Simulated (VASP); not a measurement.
# TaN in VASP: single point with PBEsol

Aim: the single point of TaN with PBEsol.

Program: VASP 6.6.1. These are calculated values, not measurements. Logs are shortened: lines on timing, memory, paths and dates and some standing lists are left out, and cuts for length are marked.

## 1. The slab as given

The cell holds a slab with vacuum, 8 atoms: a = 3.093 Å, b = 3.093 Å, c = 25.778 Å, α = 90.00°, β = 90.00°, γ = 90.00°.

The cell was built by a generator and needn't be a form met in nature.

## 2. Single point, PBEsol

The input, INCAR:

```
SYSTEM = TaN
PREC = Accurate
ENCUT = 520
EDIFF = 1E-7
ISMEAR = 1
SIGMA = 0.1
LREAL = .False.
LASPH = .True.
NELM = 100
ALGO = Fast
ISIF = 2
LWAVE = .False.
LCHARG = .False.
LDIPOL = .True.
IDIPOL = 3
DIPOL = 0.5 0.5 0.360
GGA = PS
NBANDS = 42
```

The input, KPOINTS:

```
Automatic mesh
0
Gamma
  12 12 1
  0 0 0
```

The input, POSCAR:

```
TaN
1.0
    3.0934661976      0.0000000000      0.0000000000
    0.0000000000      3.0934661976      0.0000000000
    0.0000000000      0.0000000000     25.7779452435
Ta N
4 4
Direct
    0.0000000000      0.0000000000      0.2327571086
    0.5000000000      0.5000000000      0.3202188289
    1.0000000000      1.0000000000      0.3984745674
    0.5000000000      0.5000000000      0.4953541692
    0.5000000000      0.5000000000      0.2327571086
    0.0000000000      1.0000000000      0.3119377080
    0.5000000000      0.5000000000      0.4085421889
    0.0000000000      1.0000000000      0.4829384932
```

Potentials or basis: VASP PAW PBE potentials, release 64 (Ta_pv, N).

Started as:

```bash
> cat potpaw_PBE.64/Ta_pv/POTCAR potpaw_PBE.64/N/POTCAR > POTCAR
> mpirun -np 1 vasp_std > vasp.out
```

OUTCAR:

```text
SYSTEM = TaN
   PREC = Accurate
   ENCUT = 520
   EDIFF = 1E-7
   ISMEAR = 1
   LREAL = .False.
   LASPH = .True.
   NELM = 100
   ISIF = 2
   GGA = PS

 ion  position               nearest neighbor table
   1  0.000  0.000  0.233-   6 2.04   5 2.19   5 2.19   5 2.19   5 2.19   2 3.14   2 3.14   2 3.14
                             2 3.14
   2  0.500  0.500  0.320-   6 2.20   6 2.20   6 2.20   6 2.20   5 2.25   7 2.28   3 2.98   3 2.98
                             3 2.98   3 2.98   1 3.14   1 3.14   1 3.14   1 3.14
   3  0.000  0.000  0.398-   8 2.18   7 2.20   7 2.20   7 2.20   7 2.20   6 2.23   2 2.98   2 2.98
                             2 2.98   2 2.98   4 3.32   4 3.32   4 3.32   4 3.32
   4  0.500  0.500  0.495-   8 2.21   8 2.21   8 2.21   8 2.21   7 2.24   3 3.32   3 3.32   3 3.32
                             3 3.32
   5  0.500  0.500  0.233-   1 2.19   1 2.19   1 2.19   1 2.19   2 2.25
   6  0.000  0.000  0.312-   1 2.04   2 2.20   2 2.20   2 2.20   2 2.20   3 2.23
   7  0.500  0.500  0.409-   3 2.20   3 2.20   3 2.20   3 2.20   4 2.24   2 2.28
   8  0.000  0.000  0.483-   3 2.18   4 2.21   4 2.21   4 2.21   4 2.21

  LATTYP: Found a simple tetragonal cell.
 ALAT       =     3.0934661976
 C/A-ratio  =     8.3330295523

  Lattice vectors:

 A1 = (   3.0934661976,   0.0000000000,   0.0000000000)
 A2 = (   0.0000000000,   3.0934661976,   0.0000000000)
 A3 = (   0.0000000000,   0.0000000000,  25.7779452435)

Analysis of symmetry for initial positions (statically):
=====================================================================
 Subroutine PRICEL returns:
 Original cell was already a primitive cell.

 Routine SETGRP: Setting up the symmetry group for a
 simple tetragonal supercell.

 Subroutine GETGRP returns: Found  8 space group operations
 (whereof  8 operations were pure point group operations)
 out of a pool of 16 trial point group operations.

The static configuration has the point symmetry C_4v.

Analysis of symmetry for dynamics (positions and initial velocities):
=====================================================================
 Subroutine PRICEL returns:
 Original cell was already a primitive cell.

 Routine SETGRP: Setting up the symmetry group for a
 simple tetragonal supercell.

 Subroutine GETGRP returns: Found  8 space group operations
 (whereof  8 operations were pure point group operations)
 out of a pool of 16 trial point group operations.

The dynamic configuration has the point symmetry C_4v.

 Subroutine INISYM returns: Found  8 space group operations
 (whereof  8 operations are pure point group operations),
 and found     1 'primitive' translations

----------------------------------------------------------------------------------------

                                     Primitive cell

  volume of cell :     246.6829

  direct lattice vectors                    reciprocal lattice vectors
     3.093466198  0.000000000  0.000000000     0.323261977  0.000000000  0.000000000
     0.000000000  3.093466198  0.000000000     0.000000000  0.323261977  0.000000000
     0.000000000  0.000000000 25.777945243     0.000000000  0.000000000  0.038792851

  length of vectors
     3.093466198  3.093466198 25.777945243     0.323261977  0.323261977  0.038792851

  position of ions in fractional coordinates (direct lattice)
     0.000000000  0.000000000  0.232757109
     0.500000000  0.500000000  0.320218829
     0.000000000  0.000000000  0.398474567
     0.500000000  0.500000000  0.495354169
     0.500000000  0.500000000  0.232757109
     0.000000000  0.000000000  0.311937708
     0.500000000  0.500000000  0.408542189
     0.000000000  0.000000000  0.482938493

  ion indices of the primitive-cell ions
   primitive index   ion index
                 1           1
                 2           2
                 3           3
                 4           4
                 5           5
                 6           6
                 7           7
                 8           8

----------------------------------------------------------------------------------------

 KPOINTS: Automatic mesh

Automatic generation of k-mesh.
 Grid dimensions read from file:
 generate k-points for:   12   12    1

 Generating k-lattice:

  Cartesian coordinates                     Fractional coordinates (reciprocal lattice)
     0.026938498  0.000000000  0.000000000     0.083333333  0.000000000  0.000000000
     0.000000000  0.026938498  0.000000000     0.000000000  0.083333333  0.000000000
     0.000000000  0.000000000  0.038792851     0.000000000  0.000000000  1.000000000

  Length of vectors
     0.026938498  0.026938498  0.038792851

  Shift w.r.t. Gamma in fractional coordinates (k-lattice)
     0.000000000  0.000000000  0.000000000

 Subroutine IBZKPT returns following result:
 ===========================================

 Found     28 irreducible k-points:

 Following reciprocal coordinates:
            Coordinates               Weight
  0.000000  0.000000  0.000000      1.000000
  0.083333  0.000000  0.000000      4.000000
  0.166667  0.000000  0.000000      4.000000
  0.250000  0.000000  0.000000      4.000000
  0.333333  0.000000  0.000000      4.000000
  0.416667  0.000000  0.000000      4.000000
[... 16 lines left out ...]
  0.333333  0.333333  0.000000      4.000000
  0.416667  0.333333  0.000000      8.000000
 [... further k-points ...]
   k-points           NKPTS =     28   k-points in BZ     NKDIM =     28   number of bands    NBANDS=     42
   number of dos      NEDOS =    301   number of ions     NIONS =      8
   total plane-waves  NPLWV = 110592
   dimension x,y,z NGX =    24 NGY =   24 NGZ =  192
   dimension x,y,z NGXF=    48 NGYF=   48 NGZF=  384
   ions per type =               4   4
   NGX,Y,Z   is equivalent  to a cutoff of  12.90, 12.90, 12.38 a.u.
   NGXF,Y,Z  is equivalent  to a cutoff of  25.80, 25.80, 24.76 a.u.
 SYSTEM =  TaN
   PREC   = accura    normal or accurate (medium, high low for compatibility)
   ISTART =      0    job   : 0-new  1-cont  2-samecut
   ICHARG =      2    charge: 1-file 2-atom 10-const
   ISPIN  =      1    spin polarized calculation?
   LNONCOLLINEAR =      F non collinear calculations
   LSORBIT =      F    spin-orbit coupling
   LASPH  =      T    aspherical Exc in radial PAW
   ENCUT  =  520.0 eV  38.22 Ry    6.18 a.u.   5.75  5.75 47.93*2*pi/ulx,y,z
   NELM   =    100;   NELMIN=  2; NELMDL= -5     # of ELM steps
   EDIFF  = 0.1E-06   stopping-criterion for ELM
   LREAL  =      F    real-space projection
   EDIFFG = 0.1E-05   stopping-criterion for IOM
   NSW    =      0    number of steps for IOM
   IBRION =     -1    ionic relax: 0-MD 1-quasi-New 2-CG
   NFREE  =      0    steps in history (QN), initial steepest desc. (CG)
   ISIF   =      2    stress and relaxation
   ISYM   =      2    0-nonsym 1-usesym 2-fastsym
   POTIM  = 0.5000    time-step for ionic-motion
   TEBEG  =    0.0;   TEEND  =   0.0 temperature during run
   PSTRESS=    0.0 pullay stress
   NELECT =      64.0000    total number of electrons
   NUPDOWN=      -1.0000    fix difference up-down
   EMIN   =  10.00;   EMAX   =-10.00  energy-range for DOS
   EFERMI =   0.00;   METHOD = LEGACY
   ISMEAR =     1;   SIGMA  =   0.10  broadening in eV -4-tet -1-fermi 0-gaus
   EFERMI_NEDOS =   21; number of points for ismear=-14 and -15
   IALGO  =     68    algorithm
   IMIX   =      4    mixing-type and parameters
     AMIX     =   0.40;   BMIX     =  1.00
     AMIX_MAG =   1.60;   BMIX_MAG =  1.00
  volume/ion in A,a.u.               =      30.84       208.09
  Fermi-wavevector in a.u.,A,eV,Ry     =   1.044131  1.973122 14.833212  1.090210
  Thomas-Fermi vector in A             =   2.178871
   LORBIT       =      0    0 simple, 1 ext, 2 COOP (PROOUT), +10 PAW based schemes
   GGA     = PS    functional components
   LHFCALC =     F    Hartree Fock is set to
   AEXX    =    0.0000 exact exchange contribution
   IVDW    =     0    specifies the selected vdW correction
   LEPSILON=     F    determine dielectric tensor
   LRPA    =     F    only Hartree local field effects (RPA)
 non-spin polarized calculation
 RMM-DIIS sequential band-by-band and
 Methfessel and Paxton  Order N= 1 SIGMA  =   0.10
  energy-cutoff  :      520.00
  volume of cell :      246.68
 maximum number of plane-waves:      6700
 NGX is ok and might be reduce to    24
   NGX = 11   NGY = 11   NGZ = 95

 dipolmoment           0.000000      0.000000     -0.126242 electrons x Angstroem

 number of electron      64.0000011 magnetization

 dipolmoment           0.000000      0.000000      0.050733 electrons x Angstroem

 Free energy of the ion-electron system (eV)
  ---------------------------------------------------
  ext. energy  EPLUGINS =         0.00000000
  ---------------------------------------------------
  free energy    TOTEN  =       -90.26977126 eV

  energy without entropy =      -90.26912567  energy(sigma->0) =      -90.26955606

 E-fermi :   0.5927     XC(G=0):  -5.5801

 val. band max:        0.5915950113   @ k =   0.5000   0.4167   0.0000
 cond. band min:       0.6054640908   @ k =   0.2500   0.0000   0.0000
 fundamental gap:      0.0138690795
 Fermi energy:         0.5926582741

 k-point     1 :       0.0000    0.0000    0.0000
  band No.  band energies     occupation
      1     -35.6246      2.00000
      2     -35.3941      2.00000
      3     -35.2382      2.00000
      4     -35.2382      2.00000
      5     -35.1976      2.00000
      6     -35.0486      2.00000
[... 34 lines left out ...]
     41       2.1835     -0.00000
     42       2.4303     -0.00000
[... 994 lines left out ...]
      2     -35.5802      2.00000
      3     -35.5010      2.00000
      4     -35.4555      2.00000
      5     -35.3871      2.00000
      6     -35.3391      2.00000
[... 34 lines left out ...]
     41       3.9920      0.00000
     42       4.3510      0.00000

 [... further k-points ...]

------------------------ aborting loop because EDIFF is reached ----------------------------------------

 vacuum level on the upper side and lower side of the slab       (xc-potential included)         0.358        -0.575

  FORCE on cell =-STRESS in cart. coord.  units (eV):
  Direction    XX          YY          ZZ          XY          YZ          ZX
  --------------------------------------------------------------------------------------
  -------------------------------------------------------------------------------------
  Total      -10.0694808    -10.0694808     -1.0575478      0.0000000      0.0000000      0.0000000
  in kB      -65.4001304    -65.4001304     -6.8686526      0.0000000      0.0000000      0.0000000
  external PRESSURE =     -45.8896378 kB  Pullay stress =       0.0000000 kB

 VOLUME and BASIS-vectors are now :
 -----------------------------------------------------------------------------
  energy-cutoff  :      520.00
  volume of cell :      246.68
      direct lattice vectors                 reciprocal lattice vectors
     3.093466198  0.000000000  0.000000000     0.323261977  0.000000000  0.000000000
     0.000000000  3.093466198  0.000000000     0.000000000  0.323261977  0.000000000
     0.000000000  0.000000000 25.777945243     0.000000000  0.000000000  0.038792851

 POSITION                                       TOTAL-FORCE (eV/Angst)
 -----------------------------------------------------------------------------------
      0.00000      0.00000      6.00000        -0.000000      0.000000      1.074264
      1.54673      1.54673      8.25458        -0.000000      0.000000     -0.780862
      0.00000      0.00000     10.27186        -0.000000      0.000000      0.797516
      1.54673      1.54673     12.76921        -0.000000      0.000000     -2.561787
      1.54673      1.54673      6.00000         0.000000      0.000000     -0.932750
      0.00000      0.00000      8.04111        -0.000000      0.000000     -0.292841
      1.54673      1.54673     10.53138        -0.000000     -0.000000      1.084714
      0.00000      0.00000     12.44916        -0.000000      0.000000      1.611746
 -----------------------------------------------------------------------------------
    total drift:                                0.000000     -0.000000     -0.000485

  FREE ENERGIE OF THE ION-ELECTRON SYSTEM (eV)
  ---------------------------------------------------
  free  energy   TOTEN  =       -90.2697712588 eV

  energy  without entropy=      -90.2691256740  energy(sigma->0) =      -90.26955606

 vacuum level on the upper side and lower side of the slab         5.008         4.061
```

Wall time 11 min (1 thread of Intel Xeon Platinum 8259CL at 2.50GHz (Skylake/Cascade Lake), shared host); peak memory 0.47 GiB.

What came out:

* Free energy: -90.2698 eV
* Largest force: 2.562 eV/Å
* Band gap on the k mesh: none (metal or under the smearing width)

Forces on the atoms (eV/Å):
```
Ta   0.000  0.000  1.074
Ta   0.000  0.000 -0.781
Ta   0.000  0.000  0.798
Ta   0.000  0.000 -2.562
N    0.000  0.000 -0.933
N    0.000  0.000 -0.293
N    0.000  0.000  1.085
N    0.000  0.000  1.612
```

Levels at points of the mesh, in eV from the Fermi level:
| k point | band 30 | band 31 | band 32 | band 33 | band 34 | band 35 |
| --- | --- | --- | --- | --- | --- | --- |
| (0.00, 0.00, 0.00) | -3.07 | -3.07 | -2.22 | -0.76 | -0.76 | -0.73 |
| (0.50, 0.00, 0.00) | -0.04 | 0.92 | 0.97 | 1.12 | 1.53 | 1.87 |
| (0.50, 0.50, 0.00) | -3.26 | -0.69 | -0.69 | -0.11 | -0.11 | 2.17 |

Caveat: the PAW data sets were made with another functional, which shifts forces and pressure a little.
